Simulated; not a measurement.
Theory: DFT PBE, scalar-relativistic, plane waves, PAW. All cells share a 420 eV cutoff and Γ-centred k meshes spaced at most about 0.3 Å⁻¹ (about 0.25 or finer for metals, 2π included). Spin is collinear in cells that carry moments; the others ran without spin or lost their moments.

Each guess is relaxed in cell and atoms at zero pressure, on a coarse mesh first where it starts far from rest and then on a converged one. The steps can't lower the symmetry of the start, but it can rise. Energies are static (0 K, no zero-point motion).

Two unrelaxed guesses for YAlC₄N₄:

Guess 1.

Space group P-43m (No. 215). a = 6.049 Å, b = 6.049 Å, c = 6.049 Å, α = 90.00°, β = 90.00°, γ = 90.00°
| atom | site | symmetry | x | y | z |
| --- | --- | --- | --- | --- | --- |
| Y | 1a | -43m | 0.0000 | 0.0000 | 0.0000 |
| Al | 1b | -43m | 0.5000 | 0.5000 | 0.5000 |
| C | 4e | .3m | 0.2010 | 0.2010 | 0.2010 |
| N | 4e | .3m | 0.3127 | 0.3127 | 0.3127 |

Guess 2.

Space group Cmmm (No. 65). a = 6.762 Å, b = 7.432 Å, c = 7.432 Å, α = 90.00°, β = 90.00°, γ = 90.00°
```tsv
atom	site	symmetry	x	y	z
Y	2c	mmm	0.5000	0.0000	0.5000
Al	2a	mmm	0.0000	0.0000	0.0000
C	8n	m..	0.5000	0.3216	0.8216
N	8n	m..	0.5000	0.2103	0.7103
```

**Question.** Where do they end, and which end is lower?

**Answer.** Guess 1 ends lower, by 30 meV/atom. Guess 1: P-43m at 22.1 Å³/atom → P-43m at 24.6 Å³/atom; Guess 2: Cmmm at 18.7 Å³/atom → Cmmm at 22.5 Å³/atom. The shortest distance is 1.19 Å (C–N) in the end of guess 1 and 1.18 Å (C–N) in the end of guess 2. End of guess 1. Conventional cell: a = 6.266 Å. Around Y lie 4 C at 2.40 Å; Al is surrounded by 4 N at 1.84 Å; C is surrounded by 1 N at 1.19 Å and 1 Y at 2.40 Å; around N lie 1 C at 1.19 Å and 1 Al at 1.84 Å. End of guess 2. Conventional cell: a = 7.577 Å, b = 7.789 Å, c = 7.625 Å. Y has 4 N at 2.29 Å; around Al lie 4 C at 1.98 Å; C has 1 N at 1.18 Å and 1 Al at 1.98 Å; N has 1 C at 1.18 Å and 1 Y at 2.29 Å.

Cells without such a test can be saddle points. Shaken at random and relaxed again, the end of guess 2 falls into a cell with space group Cm (No. 8), 122 meV/atom lower and the lowest form computed, so it is a saddle point or a shallow minimum. Even the lowest of the cells shown lies +0.10 eV/atom against the elements. No dispersion correction is applied, so the spacing and binding between layers, chains or molecules are poorly described (Cmmm), and this can change margins and order among such cells. The magnetic state reached may not be the lowest. Some structure types and database cells were kept out of the candidates from the start, so a known form may be missing.
